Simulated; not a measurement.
**Relaxing Hg2O**

The calculation used an electronic-structure code, DFT PBE, scalar-relativistic, plane waves, PAW. Cutoff 420 eV, Γ-centred k mesh, Gaussian smearing, no spin polarisation in the final step.

Hg2O was placed on the anti-fluorite structure type (Fm-3m, No. 225), with O in place of Ca, Hg in place of F, at a guessed volume.

```
Hg O
1.0
     0.00000    3.04513    3.04513
     3.04513    0.00000    3.04513
     3.04513    3.04513    0.00000
Hg O
2 1
Direct
  0.25000 0.25000 0.25000
  0.75000 0.75000 0.75000
  0.00000 0.00000 0.00000
```

Cell and atoms relax at zero pressure; the relaxation can't lower the symmetry of the start.

The zero of energy is the elements' standard structures at the same level (O₂ as a molecule); no fitted shifts are applied.

(1) Which crystal results?

(2) What are its volume, energy, density and gap?

Answers

(1) It keeps Fm-3m (No. 225). The result has the fluorite structure. Conventional cell: a = 6.078 Å. Hg is coordinated by 4 O at 2.63 Å and 6 Hg at 3.04 Å; O has 8 Hg at 2.63 Å.

Space group Fm-3m (No. 225). a = 6.078 Å, b = 6.078 Å, c = 6.078 Å, α = 90.00°, β = 90.00°, γ = 90.00°
| atom | site | symmetry | x | y | z |
| --- | --- | --- | --- | --- | --- |
| Hg | 8c | -43m | 0.2500 | 0.7500 | 0.7500 |
| O | 4a | m-3m | 0.0000 | 0.0000 | 0.0000 |

(2) The volume per atom is 18.71 Å³ and the density is 12.34 g/cm³. The energy over the elements is 0.16 eV/atom and the gap on the 14×14×14 mesh is 0 eV (a metal).

The final run used a 14×14×14 mesh on its 3-atom cell and 0.10 eV smearing. For metals, differences of a few meV/atom aren't resolved. Spin–orbit coupling is left out. A structure relaxed within its symmetry needn't be a true minimum. The steps took of the order of 23 core-seconds in all.

Cost: 2 runs of about 0.38 core-minutes in all, on Intel Xeon Platinum 8488C (Sapphire Rapids) (shared hosts).